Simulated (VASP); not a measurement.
Wanted: the native input for a VASP 6.6.1 run.

- Task: band structure
- Functional: RPBE
- Potentials or basis: VASP PAW PBE potentials, release 64 (Cs_sv, Re)
- Cutoff: 520 eV
- k mesh: 7 × 7 × 7
- Occupations: fermi-dirac, width 0.05 eV
- Spin: no spin polarisation
- Further INCAR settings: ALGO = Normal; EDIFF = 1e-07; NBANDS = 15

The structure of CsRe lies in POSCAR:

```
CsRe
1.0
    0.0000000000      3.4223023900      3.4223023900
    3.4223023900      0.0000000000      3.4223023900
    3.4223023900      3.4223023900      0.0000000000
Cs Re
1 1
Direct
    0.2500000000      0.2500000000      0.2500000000
    0.5000000000      0.5000000000      0.5000000000
```

The cell was built by a generator and needn't be a form met in nature.

The input as run:

INCAR

```
  ALGO = Normal
  EDIFF = 1E-7
  ENCUT = 520
  GGA = RP
  ISIF = 2
  ISMEAR = -1
  LASPH = T
  LCHARG = F
  LMAXMIX = 4
  LREAL = F
  LWAVE = F
  NBANDS = 15
  NELM = 100
  PREC = Accurate
  SIGMA = 0.05
```

KPOINTS

```
k-points
0
Gamma
  7 7 7
```

KPOINTS_OPT

```
path GXWKGLUWLK,UX
10
line-mode
reciprocal
 0.0000000000  0.0000000000  0.0000000000  G
 0.5000000000  0.0000000000  0.5000000000  X

 0.5000000000  0.0000000000  0.5000000000  X
 0.5000000000  0.2500000000  0.7500000000  W

 0.5000000000  0.2500000000  0.7500000000  W
 0.3750000000  0.3750000000  0.7500000000  K

 0.3750000000  0.3750000000  0.7500000000  K
 0.0000000000  0.0000000000  0.0000000000  G

 0.0000000000  0.0000000000  0.0000000000  G
 0.5000000000  0.5000000000  0.5000000000  L

 0.5000000000  0.5000000000  0.5000000000  L
 0.6250000000  0.2500000000  0.6250000000  U

 0.6250000000  0.2500000000  0.6250000000  U
 0.5000000000  0.2500000000  0.7500000000  W

 0.5000000000  0.2500000000  0.7500000000  W
 0.5000000000  0.5000000000  0.5000000000  L

 0.5000000000  0.5000000000  0.5000000000  L
 0.3750000000  0.3750000000  0.7500000000  K

 0.6250000000  0.2500000000  0.6250000000  U
 0.5000000000  0.0000000000  0.5000000000  X
```

Potentials or basis: VASP PAW PBE potentials, release 64 (Cs_sv, Re).

Launch:

```bash
$ cat potpaw_PBE.64/Cs_sv/POTCAR potpaw_PBE.64/Re/POTCAR > POTCAR
$ mpirun -np 1 vasp_std > vasp.out
```

It gave:

```
Pressure                : 0.5 GPa
Band gap along the path : none (metal or under the smearing width)
```

Caveat: the PAW data sets were made with another functional, which shifts forces and pressure a little; spin-orbit coupling is left out, which moves the levels of the heavy elements.

It took 96 s on 1 thread of Intel(R) Xeon(R) Platinum 8259CL CPU @ 2.50GHz (Skylake/Cascade Lake), with other jobs on the host, peak memory 0.23 GiB.
